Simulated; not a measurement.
**Calculated with an electronic-structure code: LaP, settings compared**

Launch command:

```bash
dft run input.yaml --threads 1 --pin off --max-ram 2560MiB --backend cpu --events-out ev --progress --plain --runs-dir out
```

Input:

```yaml
crystal:
  lattice:
    - [0.0, 3.012305, 3.012305]
    - [3.012305, 0.0, 3.012305]
    - [3.012305, 3.012305, 0.0]
  atoms:
    - { symbol: P, position: [0.5, 0.5, 0.5] }
    - { symbol: La, position: [0.0, 0.0, 0.0] }
  symmetry: { tolerance: 0.0003 }
kpoints:
  mp_grid: { grid: [5, 5, 5], shift: [0, 0, 0] }
magnetization:
  spin_polarized: false
scf:
  occupations: { method: fermi_dirac, width: 0.0153 }
hamiltonian:
  pseudopotentials: { kind: paw }
  xc: pbe
basis:
  ecutwfc: 420
output:
  forces: true
  stress: true
  eigenvalues: true
```

Origin of the cell: a known structure type with other elements, at an estimated volume, so it need not be a known compound.

Output of this run (shortened):

```
Pseudopotentials: kind: paw
Pseudopotential: P, paw, valence charge 5, recommended cutoff 420 eV (normal), P.paw
Pseudopotential: La, paw, valence charge 11, recommended cutoff 420 eV (normal), La.paw
Functional definition: PBE
  exchange = pbe_x(kappa = kappa, mu = beta*pi^2/3)
  correlation = pbe_c(beta = beta)
Crystal: 2 atoms, lattice volume = 54.667 Å³
Basis set: ecut = 420 eV, 1067 PW (Γ), exchange–correlation on 60×60×60 points (8 copies of the dense FFT grid, shifted against one another)
Bands: 12, of which v1, the nominal top of the filled ones, is band 8 counted from 1 (7 counted from 0)
Symmetry: 48 space group operations
Space group: Fm-3m (ITA 225), of the structure as read, at distance tolerance 1.1e-3 Å
k-points: 10 of 125
[… 4 lines left out …]
Initial density: superposition of atomic densities (neutral atoms: chi_scale 0, normalization atom), corrected by the library's trained network
Functional: x = pbe(κ = 0.804, μ = 0.219515), c = pbe(β = 0.066725)
SCF iter   1: F=—  HF=-7008.934742 eV  Δρ=9.34e-4  dr2=9.79e-4
SCF iter   2: F=—  HF=-7008.933917 eV  Δρ=5.23e-4  dr2=2.72e-4
SCF iter   3: F=—  HF=-7008.933860 eV  Δρ=2.03e-4  dr2=5.94e-6
SCF iter   4: F=—  HF=-7008.933874 eV  Δρ=6.80e-5  dr2=7.85e-7
SCF iter   5: F=-7008.933877 eV  HF=-7008.933877 eV  Δρ=1.47e-5  dr2=9.15e-8
SCF iter   6: F=-7008.933877 eV  HF=-7008.933877 eV  Δρ=6.66e-6  dr2=1.56e-8
SCF 1 converged in 6 iterations: F = -7008.933877 eV  dr2 = 1.56e-8
SCF converged after 6 iterations
Free energy (F): -7008.933877 eV
Harris-Foulkes:  -7008.933877 eV  (|F-HF|=4.91e-9)
Internal energy: -7008.932753 eV  (E = F + TS)
E sigma→0 (E₀):  -7008.933315 eV
Entropy (-TS):   -0.001125 eV (-0.562 meV/atom)
Fermi energy:    9.014833 eV
--- Per-component energies (eV) ---
  E_band       = -37.425516
  E_kinetic    = 261.607478
  E_local      = -391.207198  (includes V_loc(G=0)·N_el)
  E_nonlocal   = 129.826960
  E_hartree    = 121.287161
  E_xc         = -201.153095
  E_vxc        = -208.675832  (∫ρ·V_xc dr)
  E_paw        = -5986.073579  (= ΣΔE_a)
  E_vpaw       = -71.552713  (= ΣTr[D̂ρ^β])
  E_aug_tail   = 0.000003  (compensation charges beyond the density's cutoff)
  E_ewald      = -943.220483
  E_smearing   = -0.001125  (= −TS)
  Σ components = -7008.933877   (vs F -7008.933877, Δ=0.00e0)
--- Forces (eV/Å), atoms counted from 1 ---
  atom   1  P      0.000000    -0.000000     0.000000
  atom   2  La    -0.000000     0.000000     0.000000
  max |Σ_I F_I| component: 0.0 eV/Å
--- Stress (GPa, compression-positive) ---
        1.143838       0.000000      -0.000000
        0.000000       1.143838      -0.000000
       -0.000000      -0.000000       1.143838
  P = ⅓ Tr σ = 1.1438 GPa (11.438 kbar)
```

The same input was run again with these changes:

1. `scf.convergence.dr2_threshold` default → 0.0001
2. `scf.occupations.width` 0.0153 → default; `scf.occupations.method` fermi_dirac → tetrahedron; `basis.ecutrho_ratio` default → 6
3. `basis.ecutwfc` 420 → "800 eV"; `scf.algorithm` default → density_mixing
4. `kpoints.mp_grid.grid` [5, 5, 5] → [2, 2, 2]

| run | end | SCF iterations | P (GPa) | max force component (eV/Å) | moment (μB) | ΔE(σ→0) (meV/atom) |
| --- | --- | --- | --- | --- | --- | --- |
| base | converged | 6 | 1.14 | 0.000 | – | 0 |
| 1 | converged | 6 | 1.14 | 0.000 | – | 0.00 |
| 2 | converged | 6 | 1.47 | 0.000 | – | 1.30 |
| 3 | converged | 6 | 1.14 | 0.000 | – | -0.45 |
| 4 | converged | 10 | 0.67 | 0.000 | – | 405.45 |

Energies are compared only where functional, datasets, charge and starting cell are the same.

Not properties of the system: run 4 (too coarse or loose: `kpoints.mp_grid.grid` = [2, 2, 2]).

Caveats of the base run: no spin-orbit coupling, though heavy elements are present; the k mesh is coarse if the cell is a metal.

Run 1: the SCF threshold is loose for forces.
Run 2: forces and stress under tetrahedra may miss the slope of the energy.

The base run took 0.73 s of wall time on 1 CPU thread(s) of a shared host, from the program's own first density.
